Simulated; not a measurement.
Method: DFT PBE, scalar-relativistic, plane waves, PAW. Settings: cutoff 420 eV, Γ-centred meshes spaced at most about 0.3 Å⁻¹, and about 0.25 Å⁻¹ or finer for metals (2π included), Gaussian smearing. No spin polarisation.

Temperature and zero-point effects are left out.

**Question.** Order these relaxed structures of Zn5Ge2O by energy, lowest first, with the energy over the lowest of them.
A.

```
Zn Ge O
1.0
     5.61777    0.00000    0.00000
     0.00000    5.61777    0.00000
     0.00000    0.00000    4.17203
Zn Ge O
5 2 1
Direct
  0.72519 0.72519 0.00000
  0.27481 0.72519 0.00000
  0.72519 0.27481 0.00000
  0.00000 0.00000 0.50000
  0.27481 0.27481 0.00000
  0.50000 0.00000 0.50000
  0.00000 0.50000 0.50000
  0.00000 0.00000 0.00000
```

B.

```
Zn Ge O
1.0
     3.04828    0.00000    0.00000
    -1.52414    2.63989    0.00000
     0.00000    0.00000   15.31437
Zn Ge O
5 2 1
Direct
  0.66667 0.33333 0.91590
  0.33333 0.66667 0.08410
  0.33333 0.66667 0.36838
  0.66667 0.33333 0.63162
  0.00000 0.00000 0.50000
  0.66667 0.33333 0.22399
  0.33333 0.66667 0.77601
  0.00000 0.00000 0.00000
```

**Answer.** B (0 meV/atom), A (96 meV/atom). Forms: B P-3m1; A P4/mmm. Counting Ge or Zn atoms around O (for each partner element, those within 1.25 times its shortest distance or 1.15 times the sum of covalent radii, where it is the nearest in units of that sum or under 1.3): B has O 6; A has O 6. Both come from invented guesses.

Cells relaxed within their symmetry can be saddle points. Some candidate types were left out of the draw beforehand, so a known form may be missing.
